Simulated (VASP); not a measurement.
# CdO (Pm-3m) in VASP: notebook

One crystal, CdO, is run at these levels: PBE; tasks: relaxation of cell and atoms.

Everything below comes from runs of VASP 6.6.1. Logs are shortened: lines on timing, memory, paths and dates and some standing lists are left out, and cuts for length are marked.

**1. The structure**

It takes space group Pm-3m (No. 221, cubic). The conventional cell has a = 2.674 Å, b = 2.674 Å, c = 2.674 Å, α = 90.00°, β = 90.00°, γ = 90.00°. Cd (site symmetry m-3m) has 8 O at 2.32 Å as nearest neighbours. O (site symmetry m-3m) has 8 Cd at 2.32 Å as nearest neighbours.

The cell was built by a generator and needn't be a form met in nature.

**2. Relaxation of cell and atoms, PBE, target pressure 45 GPa, at which the enthalpy is minimised**

INCAR

```
SYSTEM = CdO
ALGO = Fast
EDIFF = 1E-7
EDIFFG = -0.002
ENCUT = 520
GGA = PE
IBRION = 2
ISIF = 3
ISMEAR = 0
LASPH = .TRUE.
LCHARG = .FALSE.
LREAL = .FALSE.
LWAVE = .FALSE.
NELM = 80
NSW = 80
PREC = Accurate
PSTRESS = 450.0
SIGMA = 1.0
```

KPOINTS

```
k-points
0
G
  14 14 14
  0 0 0
```

POSCAR

```
CdO                                     
1.0
    2.6738067429      0.0000000000      0.0000000000
    0.0000000000      2.6738067429      0.0000000000
    0.0000000000      0.0000000000      2.6738067429
  Cd              O             
     1     1
Direct
     0.0000000000000000    0.0000000000000000    0.0000000000000000
     0.5000000000000000    0.5000000000000000    0.5000000000000000
```

Potentials or basis: VASP PAW PBE potentials, release 64 (Cd, O).

Run with:

```sh
$ cat potpaw_PBE.64/Cd/POTCAR potpaw_PBE.64/O/POTCAR > POTCAR
$ mpirun -np 1 vasp_std > vasp.out
```

OUTCAR:

```text
SYSTEM = CdO
   EDIFF = 1E-7
   EDIFFG = -0.002
   ENCUT = 520
   GGA = PE
   IBRION = 2
   ISIF = 3
   ISMEAR = 0
   LASPH = .TRUE.
   LREAL = .FALSE.
   NELM = 80
   NSW = 80
   PREC = Accurate
   PSTRESS = 450.0

 ion  position               nearest neighbor table
   1  0.000  0.000  0.000-   2 2.32   2 2.32   2 2.32   2 2.32   2 2.32   2 2.32   2 2.32   2 2.32

   2  0.500  0.500  0.500-   1 2.32   1 2.32   1 2.32   1 2.32   1 2.32   1 2.32   1 2.32   1 2.32

  LATTYP: Found a simple cubic cell.
 ALAT       =     2.6738067429

  Lattice vectors:

 A1 = (   2.6738067429,   0.0000000000,   0.0000000000)
 A2 = (   0.0000000000,   2.6738067429,   0.0000000000)
 A3 = (   0.0000000000,   0.0000000000,   2.6738067429)

Analysis of symmetry for initial positions (statically):
=====================================================================
 Subroutine PRICEL returns:
 Original cell was already a primitive cell.

 Routine SETGRP: Setting up the symmetry group for a
 simple cubic supercell.

 Subroutine GETGRP returns: Found 48 space group operations
 (whereof 48 operations were pure point group operations)
 out of a pool of 48 trial point group operations.

The static configuration has the point symmetry O_h .

Analysis of symmetry for dynamics (positions and initial velocities):
=====================================================================
 Subroutine PRICEL returns:
 Original cell was already a primitive cell.

 Routine SETGRP: Setting up the symmetry group for a
 simple cubic supercell.

 Subroutine GETGRP returns: Found 48 space group operations
 (whereof 48 operations were pure point group operations)
 out of a pool of 48 trial point group operations.

The dynamic configuration has the point symmetry O_h .

 Subroutine INISYM returns: Found 48 space group operations
 (whereof 48 operations are pure point group operations),
 and found     1 'primitive' translations

----------------------------------------------------------------------------------------

                                     Primitive cell

  volume of cell :      19.1157

  direct lattice vectors                    reciprocal lattice vectors
     2.673806743  0.000000000  0.000000000     0.373998608  0.000000000  0.000000000
     0.000000000  2.673806743  0.000000000     0.000000000  0.373998608  0.000000000
     0.000000000  0.000000000  2.673806743     0.000000000  0.000000000  0.373998608

  length of vectors
     2.673806743  2.673806743  2.673806743     0.373998608  0.373998608  0.373998608

  position of ions in fractional coordinates (direct lattice)
     0.000000000  0.000000000  0.000000000
     0.500000000  0.500000000  0.500000000

  ion indices of the primitive-cell ions
   primitive index   ion index
                 1           1
                 2           2

----------------------------------------------------------------------------------------

 KPOINTS: k-points

Automatic generation of k-mesh.
 Grid dimensions read from file:
 generate k-points for:   14   14   14

 Generating k-lattice:

  Cartesian coordinates                     Fractional coordinates (reciprocal lattice)
     0.026714186  0.000000000  0.000000000     0.071428571  0.000000000  0.000000000
     0.000000000  0.026714186  0.000000000     0.000000000  0.071428571  0.000000000
     0.000000000  0.000000000  0.026714186     0.000000000  0.000000000  0.071428571

  Length of vectors
     0.026714186  0.026714186  0.026714186

  Shift w.r.t. Gamma in fractional coordinates (k-lattice)
     0.000000000  0.000000000  0.000000000

 Subroutine IBZKPT returns following result:
 ===========================================

 Found    120 irreducible k-points:

 Following reciprocal coordinates:
            Coordinates               Weight
  0.000000  0.000000  0.000000      1.000000
  0.071429  0.000000  0.000000      6.000000
  0.142857  0.000000  0.000000      6.000000
  0.214286  0.000000  0.000000      6.000000
  0.285714  0.000000  0.000000      6.000000
  0.357143  0.000000  0.000000      6.000000
[... 16 lines left out ...]
  0.285714  0.214286  0.000000     24.000000
  0.357143  0.214286  0.000000     24.000000
 [... further k-points ...]
   k-points           NKPTS =    120   k-points in BZ     NKDIM =    120   number of bands    NBANDS=     13
   number of dos      NEDOS =    301   number of ions     NIONS =      2
   total plane-waves  NPLWV =   8000
   dimension x,y,z NGX =    20 NGY =   20 NGZ =   20
   dimension x,y,z NGXF=    40 NGYF=   40 NGZF=   40
   ions per type =               1   1
   NGX,Y,Z   is equivalent  to a cutoff of  12.44, 12.44, 12.44 a.u.
   NGXF,Y,Z  is equivalent  to a cutoff of  24.87, 24.87, 24.87 a.u.
 SYSTEM =  CdO
   PREC   = accura    normal or accurate (medium, high low for compatibility)
   ISTART =      0    job   : 0-new  1-cont  2-samecut
   ICHARG =      2    charge: 1-file 2-atom 10-const
   ISPIN  =      1    spin polarized calculation?
   LNONCOLLINEAR =      F non collinear calculations
   LSORBIT =      F    spin-orbit coupling
   LASPH  =      T    aspherical Exc in radial PAW
   ENCUT  =  520.0 eV  38.22 Ry    6.18 a.u.   4.97  4.97  4.97*2*pi/ulx,y,z
   NELM   =     80;   NELMIN=  2; NELMDL= -5     # of ELM steps
   EDIFF  = 0.1E-06   stopping-criterion for ELM
   LREAL  =      F    real-space projection
   EDIFFG = -.2E-02   stopping-criterion for IOM
   NSW    =     80    number of steps for IOM
   IBRION =      2    ionic relax: 0-MD 1-quasi-New 2-CG
   NFREE  =      1    steps in history (QN), initial steepest desc. (CG)
   ISIF   =      3    stress and relaxation
   ISYM   =      2    0-nonsym 1-usesym 2-fastsym
   POTIM  = 0.5000    time-step for ionic-motion
   TEBEG  =    0.0;   TEEND  =   0.0 temperature during run
   PSTRESS=  450.0 pullay stress
   NELECT =      18.0000    total number of electrons
   NUPDOWN=      -1.0000    fix difference up-down
   EMIN   =  10.00;   EMAX   =-10.00  energy-range for DOS
   EFERMI =   0.00;   METHOD = LEGACY
   ISMEAR =     0;   SIGMA  =   1.00  broadening in eV -4-tet -1-fermi 0-gaus
   EFERMI_NEDOS =   21; number of points for ismear=-14 and -15
   IALGO  =     68    algorithm
   IMIX   =      4    mixing-type and parameters
     AMIX     =   0.40;   BMIX     =  1.00
     AMIX_MAG =   1.60;   BMIX_MAG =  1.00
  volume/ion in A,a.u.               =       9.56        64.50
  Fermi-wavevector in a.u.,A,eV,Ry     =   1.604608  3.032270 35.031835  2.574767
  Thomas-Fermi vector in A             =   2.701086
   LORBIT       =      0    0 simple, 1 ext, 2 COOP (PROOUT), +10 PAW based schemes
   GGA     = PE    functional components
   LHFCALC =     F    Hartree Fock is set to
   AEXX    =    0.0000 exact exchange contribution
   IVDW    =     0    specifies the selected vdW correction
   LEPSILON=     F    determine dielectric tensor
   LRPA    =     F    only Hartree local field effects (RPA)
 conjugate gradient relaxation of ions
 non-spin polarized calculation
 RMM-DIIS sequential band-by-band and
 Gauss-broadening in eV      SIGMA  =   1.00
  energy-cutoff  :      520.00
  volume of cell :       19.12
 maximum number of plane-waves:       536
 NGX is ok and might be reduce to    20
   NGX =  9   NGY =  9   NGZ =  9

--------------------------------------- Ionic step        1  -------------------------------------------

 number of electron      17.9999989 magnetization

 Free energy of the ion-electron system (eV)
  ---------------------------------------------------
  ext. energy  EPLUGINS =         0.00000000
  ---------------------------------------------------
  free energy    TOTEN  =        -5.84489934 eV

  energy without entropy =       -5.79493956  energy(sigma->0) =       -5.81991945

------------------------ aborting loop because EDIFF is reached ----------------------------------------

  FORCE on cell =-STRESS in cart. coord.  units (eV):
  Direction    XX          YY          ZZ          XY          YZ          ZX
  --------------------------------------------------------------------------------------
  -------------------------------------------------------------------------------------
  Total        8.9506888      8.9506888      8.9506888      0.0000000     -0.0000000      0.0000000
  in kB      750.1998902    750.1998902    750.1998902      0.0000000     -0.0000000      0.0000000
  external PRESSURE =     300.1998902 kB  Pullay stress =     450.0000000 kB
[... 25 lines left out ...]
--------------------------------------- Ionic step        2  -------------------------------------------

 number of electron      17.9999973 magnetization

 E-fermi :   3.5667     XC(G=0): -12.1717

 val. band max:        3.4260402145   @ k =   0.1429   0.0714   0.0000
 cond. band min:       3.7306587537   @ k =   0.1429   0.0714   0.0714
 fundamental gap:      0.3046185392
 Fermi energy:         3.5666714984

 k-point     1 :       0.0000    0.0000    0.0000
  band No.  band energies     occupation
      1     -14.7480      2.00000
      2      -5.6547      2.00000
      3      -5.6547      2.00000
      4      -4.0181      2.00000
      5      -4.0181      2.00000
      6      -4.0181      2.00000
      7       1.1179      1.99947
      8       1.5132      1.99632
      9       1.5132      1.99632
     10       1.5132      1.99632
     11      16.8980      0.00000
     12      16.8980      0.00000
     13      18.8181      0.00000
[... 439 lines left out ...]
  energy  without entropy=       -6.3821805783  energy(sigma->0) =       -6.41625091

  enthalpy is  TOTEN    =        -0.6127151699 eV   P V=        5.8376060772

[... ionic steps 4 to 15 ...]

--------------------------------------- Ionic step       16  -------------------------------------------

 number of electron      17.9999991 magnetization

------------------------ aborting loop because EDIFF is reached ----------------------------------------
[... 71 lines left out ...]
--------------------------------------- Ionic step       18  -------------------------------------------

 number of electron      17.9999991 magnetization

 Free energy of the ion-electron system (eV)
  ---------------------------------------------------
  ext. energy  EPLUGINS =         0.00000000
  ---------------------------------------------------
  free energy    TOTEN  =        -6.42218677 eV

  energy without entropy =       -6.35517815  energy(sigma->0) =       -6.38868246

 E-fermi :   5.3398     XC(G=0): -13.1830

 val. band max:        5.2423811533   @ k =   0.1429   0.0000   0.0000
 cond. band min:       5.6498683434   @ k =   0.1429   0.0714   0.0000
 fundamental gap:      0.4074871901
 Fermi energy:         5.3397532610

 k-point     1 :       0.0000    0.0000    0.0000
  band No.  band energies     occupation
      1     -14.3429      2.00000
      2      -4.6496      2.00000
      3      -4.6496      2.00000
      4      -2.3227      2.00000
      5      -2.3227      2.00000
      6      -2.3227      2.00000
      7       2.7443      1.99976
      8       2.7443      1.99976
      9       2.7443      1.99976
     10       3.4848      1.99129
     11      19.6772      0.00000
     12      19.6772      0.00000
     13      22.7648      0.00000
[... 401 lines left out ...]
  energy  without entropy=       -6.3551781489  energy(sigma->0) =       -6.38868246

  enthalpy is  TOTEN    =        -0.6132272822 eV   P V=        5.8089594919

 reached required accuracy - stopping structural energy minimisation
```

It took 69 s on 1 thread of Intel Xeon 6975P-C (Granite Rapids), shared host; peak memory 0.15 GiB.

Results:

```
Free energy                                            : -6.4222 eV
Relaxed volume                                         : 10.34 Å³/atom
Relaxed cell                                           : a = 2.745 Å, b = 2.745 Å, c = 2.745 Å, α = 90.00°, β = 90.00°, γ = 90.00°
Space group after relaxing (to 0.05 Å)                 : Pm-3m (No. 221)
Energy change on relaxing (the enthalpy is what falls) : -288.6 meV/atom
Ionic steps                                            : 18
Pressure after relaxing                                : 45.0 GPa
Band gap on the k mesh                                 : none (metal or under the smearing width)
```

The path:
| step | energy change (eV) | largest force (eV/Å) | pressure (GPa) | volume (Å³) |
| --- | --- | --- | --- | --- |
| 1 | 0.0000 | 0.0000 | 75.02 | 19.12 |
| 2 | -1.1009 | 0.0000 | 4.40 | 24.51 |
| 3 | -0.6054 | 0.0000 | 43.44 | 20.78 |
| 4 | -0.5802 | 0.0000 | 44.84 | 20.69 |
| 5 | -0.5711 | 0.0000 | 45.34 | 20.66 |
| 6 | -0.5713 | 0.0000 | 45.34 | 20.66 |
| 7 | -0.5718 | 0.0000 | 45.30 | 20.66 |
| 8 | -0.5718 | 0.0000 | 45.31 | 20.66 |
| 9 | -0.5719 | 0.0000 | 45.31 | 20.66 |
| 10 | -0.5719 | 0.0000 | 45.31 | 20.66 |
| 11 | -0.5719 | 0.0000 | 45.31 | 20.66 |
| 12 | -0.5720 | 0.0000 | 45.31 | 20.66 |
| 13 | -0.5723 | 0.0000 | 45.28 | 20.66 |
| 14 | -0.5727 | 0.0000 | 45.26 | 20.67 |
| 15 | -0.5735 | 0.0000 | 45.21 | 20.67 |
| 16 | -0.5752 | 0.0000 | 45.12 | 20.67 |
| 17 | -0.5785 | 0.0000 | 44.93 | 20.69 |
| 18 | -0.5773 | 0.0000 | 45.00 | 20.68 |

Final structure:
```
Cd O
1.0
     2.74494    0.00000    0.00000
     0.00000    2.74494    0.00000
     0.00000    0.00000    2.74494
Cd O
1 1
Cartesian
  0.0000 0.0000 0.0000
  1.3725 1.3725 1.3725
```

Caveat: the cell is relaxed towards a set pressure, so the enthalpy falls and the energy may rise.

**3. Relaxation of cell and atoms, PBE, target pressure 45 GPa, at which the enthalpy is minimised**

This run uses another cell than the first one, of 10.34 Å³/atom, 1.082 times its volume.

INCAR is that of step 2.

KPOINTS is that of step 2.

POSCAR

```
CdO                                     
1.0
    2.7449354680      0.0000000000      0.0000000000
    0.0000000000      2.7449354680      0.0000000000
    0.0000000000      0.0000000000      2.7449354680
  Cd              O             
     1     1
Direct
     0.0000000000000000    0.0000000000000000    0.0000000000000000
     0.5000000000000000    0.5000000000000000    0.5000000000000000
```

Potentials or basis: VASP PAW PBE potentials, release 64 (Cd, O).

Run with:

```sh
$ cat potpaw_PBE.64/Cd/POTCAR potpaw_PBE.64/O/POTCAR > POTCAR
$ mpirun -np 1 vasp_std > vasp.out
```

OUTCAR:

```text
SYSTEM = CdO
   EDIFF = 1E-7
   EDIFFG = -0.002
   ENCUT = 520
   GGA = PE
   IBRION = 2
   ISIF = 3
   ISMEAR = 0
   LASPH = .TRUE.
   LREAL = .FALSE.
   NELM = 80
   NSW = 80
   PREC = Accurate
   PSTRESS = 450.0

 ion  position               nearest neighbor table
   1  0.000  0.000  0.000-   2 2.38   2 2.38   2 2.38   2 2.38   2 2.38   2 2.38   2 2.38   2 2.38

   2  0.500  0.500  0.500-   1 2.38   1 2.38   1 2.38   1 2.38   1 2.38   1 2.38   1 2.38   1 2.38

  LATTYP: Found a simple cubic cell.
 ALAT       =     2.7449354680

  Lattice vectors:

 A1 = (   2.7449354680,   0.0000000000,   0.0000000000)
 A2 = (   0.0000000000,   2.7449354680,   0.0000000000)
 A3 = (   0.0000000000,   0.0000000000,   2.7449354680)

Analysis of symmetry for initial positions (statically):
=====================================================================
 Subroutine PRICEL returns:
 Original cell was already a primitive cell.

 Routine SETGRP: Setting up the symmetry group for a
 simple cubic supercell.

 Subroutine GETGRP returns: Found 48 space group operations
 (whereof 48 operations were pure point group operations)
 out of a pool of 48 trial point group operations.

The static configuration has the point symmetry O_h .

Analysis of symmetry for dynamics (positions and initial velocities):
=====================================================================
 Subroutine PRICEL returns:
 Original cell was already a primitive cell.

[... 237 lines left out ...]
  ---------------------------------------------------
  ext. energy  EPLUGINS =         0.00000000
  ---------------------------------------------------
  free energy    TOTEN  =        -6.42727054 eV

  energy without entropy =       -6.36014866  energy(sigma->0) =       -6.39370960

 E-fermi :   5.3347     XC(G=0): -13.1803

 val. band max:        5.2356635398   @ k =   0.1429   0.0000   0.0000
 cond. band min:       5.6431245937   @ k =   0.1429   0.0714   0.0000
 fundamental gap:      0.4074610539
 Fermi energy:         5.3346614245

 k-point     1 :       0.0000    0.0000    0.0000
  band No.  band energies     occupation
      1     -14.3454      2.00000
      2      -4.6523      2.00000
      3      -4.6523      2.00000
      4      -2.3275      2.00000
      5      -2.3275      2.00000
      6      -2.3275      2.00000
      7       2.7410      1.99976
      8       2.7410      1.99976
      9       2.7410      1.99976
     10       3.4771      1.99139
     11      19.6685      0.00000
     12      19.6685      0.00000
     13      22.7497      0.00000
[... 354 lines left out ...]
  band No.  band energies     occupation
      1     -13.2049      2.00000
      2      -4.4279      2.00000
      3      -3.7587      2.00000
      4      -3.2747      2.00000
      5      -3.1193      2.00000
      6      -2.5649      2.00000
      7      -0.2051      2.00000
      8       1.9011      2.00000
      9       3.9481      1.95012
     10       9.2517      0.00000
     11      13.5575      0.00000
     12      17.2510      0.00000
     13      20.9905      0.00000

 [... further k-points ...]

------------------------ aborting loop because EDIFF is reached ----------------------------------------

  FORCE on cell =-STRESS in cart. coord.  units (eV):
  Direction    XX          YY          ZZ          XY          YZ          ZX
  --------------------------------------------------------------------------------------
  -------------------------------------------------------------------------------------
  Total        5.8119763      5.8119763      5.8119763      0.0000000      0.0000000     -0.0000000
  in kB      450.0307706    450.0307706    450.0307706      0.0000000      0.0000000     -0.0000000
  external PRESSURE =       0.0307706 kB  Pullay stress =     450.0000000 kB
[... 21 lines left out ...]
  energy  without entropy=       -6.3601486605  energy(sigma->0) =       -6.39370960

  enthalpy is  TOTEN    =        -0.6156916189 eV   P V=        5.8115789257

 reached required accuracy - stopping structural energy minimisation
```

Run time: 20 s. Hardware: 1 thread of Intel Xeon 6975P-C (Granite Rapids), shared host; peak memory 0.15 GiB.

Results:

| Property | Result |
| --- | --- |
| Free energy | -6.4273 eV |
| Relaxed volume | 10.35 Å³/atom |
| Relaxed cell | a = 2.745 Å, b = 2.745 Å, c = 2.745 Å, α = 90.00°, β = 90.00°, γ = 90.00° |
| Space group after relaxing (to 0.05 Å) | Pm-3m (No. 221) |
| Energy change on relaxing (the enthalpy is what falls) | -1.3 meV/atom |
| Ionic steps | 3 |
| Pressure after relaxing | 45.0 GPa |
| Band gap on the k mesh | none (metal or under the smearing width) |

The path:
```csv
step,energy change (eV),largest force (eV/Å),pressure (GPa),volume (Å³)
1,0.0000,0.0000,45.15,20.68
2,-0.0082,0.0000,44.70,20.71
3,-0.0026,0.0000,45.00,20.69
```

Final structure:
```
Cd O
1.0
     2.74535    0.00000    0.00000
     0.00000    2.74535    0.00000
     0.00000    0.00000    2.74535
Cd O
1 1
Direct
  0.00000 0.00000 0.00000
  0.50000 0.50000 0.50000
```

Caveat: the cell is relaxed towards a set pressure, so the enthalpy falls and the energy may rise.

(Part 1 of 3 ends here.)
